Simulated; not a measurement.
**Structures of Si$_{3}$Os: which is lowest?**

Plane-wave DFT with scalar-relativistic PAW potentials, cutoff 420 eV, Γ-centred meshes chosen by cell and gap, Gaussian smearing with energies taken to zero width. Every cell was relaxed (cell and atoms) in a run of its own, within the symmetry of its start. Functional: PBE.

Relaxed structures (starts from databases or built by putting these elements on another compound's sites):
A. Pm-3m, 4 atoms in the computed cell, a = 4.667 Å; sites (symmetry × multiplicity) Si 4/mm.m × 3, Os m-3m × 1; start: built
B. Pm-3n, 8 atoms in the computed cell, a = 4.785 Å; sites (symmetry × multiplicity) Si -4m.2 × 6, Os m-3. × 2; start: built
C. Fm-3m, 4 atoms in the computed cell, a = 6.027 Å; sites (symmetry × multiplicity) Si -43m × 8 + m-3m × 4, Os m-3m × 4; start: built

**Question.** Rank them by energy. Could pressure change the order?

**Answer.**
```csv
structure,group,E − E(lowest) (meV/atom),V (Å³/atom),gap on mesh (eV)
B,Pm-3n,0.0,13.70,0.00
C,Fm-3m,31,13.68,0.00
A,Pm-3m,498,25.42,0.00
```

B is lowest, 31 meV/atom under C. The two lowest differ in volume by under 3 %, too little for a first-order estimate of what pressure does to that pair (other pairs aren't weighed here); with rigid cells even 3 % in favour of the higher one would need about 12 GPa. Other structures may lie lower than all of these, and vibrations aren't counted.

Spin-orbit coupling is left out, which matters for the bands of heavy elements.

Cost: 3 timed runs behind this (PBE cell relaxation; inputs of 4 to 8 atoms) took 12 to 18 s of wall time each, on one thread of AMD EPYC 7B13 (Zen 3). Launch command: `dft run input.yaml --threads 1 --pin off --max-ram 2560MiB --backend cpu --events-out ev --progress --plain --runs-dir out`. The hosts were shared, and the program was a development build.
